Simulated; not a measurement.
Relaxed sheet of BAsCl₂ (a trial structure of the chair type):

```
B As Cl
1.0
     3.50219    0.00000    0.00000
    -1.75110    3.03299    0.00000
     0.00000    0.00000   33.29333
B As Cl
1 1 2
Direct
  0.33333 0.66667 0.49025
  0.66667 0.33333 0.47102
  0.33333 0.66667 0.54460
  0.66667 0.33333 0.40593
```

Method: DFT PBE+D3(BJ), scalar-relativistic, plane waves, PAW. Plane waves to 420 eV, a k mesh through Γ of 9×9×1 on the computed 4-atom cell and Gaussian smearing (0.02 eV); no spin polarisation. No periodic images along c.

Atoms relax at each strain; stress is positive in compression. Unstrained: gap 1.66 eV, thickness 4.616 Å.

Problem. How does it respond to biaxial strain of -4, -2, +2, +4, +7 %?

Solution.
```
strain (%)  ΔE (meV/cell)  σxx (N/m)  σyy (N/m) gap thickness (Å)
        -4          130.0       5.44       5.44  1.49 eV          4.631
        -2           30.4       2.42       2.42  1.62 eV          4.623
        +2           26.4      -1.89      -1.89  1.59 eV          4.611
        +4           98.6      -3.33      -3.33  1.43 eV          4.606
        +7          272.1      -4.84      -4.84  1.11 eV          4.599
```

An odd mesh misses points on the zone edge, so a gap read on it can be too wide.

Wall-clock times with 4 atoms in the input, where recorded: PBE+D3(BJ) cell relaxation, 23 s; PBE+D3(BJ) relaxation (5 runs), 46 to 77 s each. They ran on one thread (processor not recorded). This isn't a like-for-like benchmark. The program was a development build.
